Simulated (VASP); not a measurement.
ZrH: relaxation of cell and atoms with PBE

Crystal: ZrH.

```xyz
2
Lattice="3.1168 0.0000 0.0000 0.0000 3.1168 0.0000 0.0000 0.0000 3.0985" Properties=species:S:1:pos:R:3 pbc="T T T"
Zr    0.0000    0.0000    0.0000
H     0.0000    0.0000    1.5492
```

The cell was built by a generator and needn't be a form met in nature.

```yaml
Program: VASP 6.6.1
Task: relaxation of cell and atoms
Functional: PBE
Potentials_or_basis: VASP PAW PBE potentials, release 64 (Zr_sv, H)
Cutoff: 520 eV
k_mesh: 7 × 7 × 7
Occupations: gaussian, width 0.15 eV
Spin: no spin polarisation
Further_INCAR_settings: PREC = Normal; ALGO = Fast; EDIFF = 0.0001; IBRION = 2; EDIFFG = -0.08; NSW = 24; ISIF = 3
```

```yaml
Relaxed_volume: 16.87 Å³/atom
Relaxed_cell: a = 2.959 Å, b = 2.959 Å, c = 3.855 Å, α = 90.00°, β = 90.00°, γ = 90.00°
Space_group_after_relaxing_to_0.05_Å: P4/mmm (No. 123)
Energy_gained_by_relaxing: 942.2 meV/atom
Ionic_steps: 7
Pressure_after_relaxing: 0.5 GPa
Band_gap_on_the_k_mesh: none (metal or under the smearing width)
```

Stress tensor (GPa, compression positive):
```
0.68 0.00 0.00
0.00 0.68 0.00
0.00 0.00 0.08
```

Step by step:
| step | energy change (eV) | largest force (eV/Å) | pressure (GPa) | volume (Å³) |
| --- | --- | --- | --- | --- |
| 1 | 0.0000 | 0.0000 | 31.70 | 30.10 |
| 2 | 3.6102 | 0.0000 | -6.77 | 42.49 |
| 3 | -1.1703 | 0.0000 | -10.25 | 43.31 |
| 4 | -1.2616 | 0.0000 | -9.94 | 42.73 |
| 5 | -1.8714 | 0.0000 | -1.72 | 34.84 |
| 6 | -1.8844 | 0.0000 | -0.10 | 33.94 |
| 7 | -1.8845 | 0.0000 | 0.48 | 33.75 |

Final structure:
```
CELL_PARAMETERS angstrom
2.95863 0.00000 0.00000
0.00000 2.95863 0.00000
0.00000 0.00000 3.85530
ATOMIC_POSITIONS crystal
Zr 0.00000 0.00000 0.00000
H 0.00000 0.00000 0.50000
```

Levels at points of the mesh, in eV from the Fermi level:
```tsv
k point	band 3	band 4	band 5	band 6	band 7	band 8	band 9	band 10
(0.00, 0.00, 0.00)	-26.32	-26.32	-6.50	-2.78	-1.30	4.00	4.00	5.29
```

Wall time 100 s on 1 thread of AMD EPYC 7571 (shared host), peak memory 0.09 GiB.
